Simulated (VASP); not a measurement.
# CuI, energy difference of two geometries: which settings are enough?

CuI, F-43m (no. 216), 2 atoms in the cell. RPBE, energy difference of two geometries; PAW potentials I, Cu (PBE set). VASP 6.6.1.

Wanted: energy difference within 0.5 meV/atom.

What the run is for: energy difference; Second geometry: volume scaled by 0.94.

Caution: the series after EDIFF ran at its loose choice, so their scatter is partly unfinished convergence.

The series start from Plane-wave cutoff (eV): 380; k-point mesh: 6 × 6 × 6; Precision mode (PREC): Accurate; Electronic threshold (eV): 1e-6; Aspherical gradient terms in the spheres (LASPH): yes; Electronic algorithm: ALGO=Normal. Each series keeps the choices made before it, and each single choice may use up half of a tolerance. Times cover all steps of a run.

## Plane-wave cutoff (eV)

| Plane-wave cutoff (eV) | Energy difference (meV/atom) |
|---|---|
| 240 | 45.38 |
| 300 | 40.49 |
| 340 | 40.39 |
| 380 | 40.48 |
| 440 | 40.67 |
| 520 | 40.58 |
| 620 (reference) | 40.57 |

Chosen: 300, the loosest value from which every tighter one stays within half of the tolerance.

## k-point mesh

| k-point mesh | Energy difference (meV/atom) |
|---|---|
| 2 × 2 × 2 | 90.08 |
| 3 × 3 × 3 | 52.50 |
| 4 × 4 × 4 | 43.31 |
| 5 × 5 × 5 | 41.42 |
| 6 × 6 × 6 | 40.49 |
| 8 × 8 × 8 | 40.61 |
| 10 × 10 × 10 | 40.57 |
| 12 × 12 × 12 (reference) | 40.60 |

Chosen: 6 × 6 × 6.

## Precision mode (PREC)

| Precision mode (PREC) | Energy difference (meV/atom) | Time (s) |
|---|---|---|
| SingleN | 40.97 | 12 |
| Normal | 40.70 | 14 |
| Accurate (reference) | 40.49 | 17 |

Chosen: Normal.

## Electronic threshold (eV)

| Electronic threshold (eV) | Energy difference (meV/atom) | Time (s) |
|---|---|---|
| 0.001 | 40.72 | 9.7 |
| 0.0001 | 40.70 | 12 |
| 1e-5 | 40.70 | 12 |
| 1e-6 | 40.70 | 14 |
| 1e-7 | 40.70 | 15 |
| 1e-8 (reference) | 40.70 | 15 |

Chosen: 0.001.

## Aspherical gradient terms in the spheres (LASPH)

| Aspherical gradient terms in the spheres (LASPH) | Energy difference (meV/atom) | Time (s) |
|---|---|---|
| yes | 40.72 | 9.7 |
| no | 40.84 | 7.0 |

Chosen: yes; no other choice that stays within half of the tolerance saves 30 % of the time.

## Electronic algorithm

| Electronic algorithm | Energy difference (meV/atom) | Time (s) |
|---|---|---|
| ALGO=Normal | 40.72 | 9.7 |
| ALGO=Fast | 40.70 | 8.9 |
| ALGO=VeryFast | 40.60 | 10 |
| ALGO=All ISEARCH=1 | 40.71 | 13 |
| ALGO=All ISEARCH=0 | 40.71 | 13 |
| ALGO=Damped TIME=0.4 | 40.71 | 14 |
| ALGO=Damped TIME=0.1 | 41.55 | 14 |
| ALGO=Old Fast | 40.71 | 8.6 |

Chosen: ALGO=Normal.

All of these runs have EDIFF = 0.001, as chosen above, so part of the differences may be unfinished self-consistency or another electronic state.

## All choices together

| Input | Energy difference (meV/atom) |
|---|---|
| the program's defaults (naive) | 43.26 |
| chosen settings | 40.72 |
| reference settings throughout | 40.34 |

The tolerance is met.

## The input

INCAR:
```
SYSTEM = CuI
GGA      = RP             ! functional
ISMEAR   = 0              ! smearing method
SIGMA    = 0.03           ! smearing width, eV
LWAVE    = .False.        ! write WAVECAR
LCHARG   = .False.        ! write CHGCAR
ISIF     = 2              ! what is computed and relaxed
PREC     = Normal         ! precision mode
LASPH    = .True.         ! aspherical terms in the spheres
LREAL    = .False.        ! projectors in reciprocal space
ALGO     = Normal         ! electronic algorithm
EDIFF    = 0.001          ! SCF threshold, eV
NELM     = 120            ! most SCF steps
GGA_COMPAT= .False.      
ENCUT    = 300            ! plane-wave cutoff, eV
EFERMI   = MIDGAP        
```

KPOINTS:
```
Automatic mesh
0
Gamma
  6 6 6
  0 0 0
```

POSCAR.step1:
```
CuI
1.0
    0.0000000000      3.0315000000      3.0315000000
    3.0315000000      0.0000000000      3.0315000000
    3.0315000000      3.0315000000      0.0000000000
I Cu
1 1
Direct
    0.0000000000      0.0000000000      0.0000000000
    0.7500000000      0.7500000000      0.7500000000
```

POSCAR.step2:
```
CuI
1.0
    0.0000000000      2.9696152886      2.9696152886
    2.9696152886      0.0000000000      2.9696152886
    2.9696152886      2.9696152886      0.0000000000
I Cu
1 1
Direct
    0.0000000000      0.0000000000      0.0000000000
    0.7500000000      0.7500000000      0.7500000000
```

Commands (each step's output is kept before the next begins):
```
cat potpaw_PBE.64/I/POTCAR potpaw_PBE.64/Cu/POTCAR > POTCAR
cp POSCAR.step1 POSCAR
mpirun -np 1 vasp_std > vasp.out
cp POSCAR.step2 POSCAR
mpirun -np 1 vasp_std > vasp.out
```

The chosen input took VASP 6.6.1 9.7 s on 1 core (AMD EPYC 9R45 (Zen 5)), a shared host.

## An input that fails: too few bands

VASP's message: The number of bands is not sufficient to hold all electrons. I am sorry, but this calculation does not make sense. If you want to calculate only selected states, you need to set either EFERMI or EREF. EREF specifies around which energy states are supposed to be calculated. I found NBANDS = 8, NELECT = ….

Changes against the starting input:
```
- NELM = 120
+ NELM = 84
+ NBANDS = 8
```
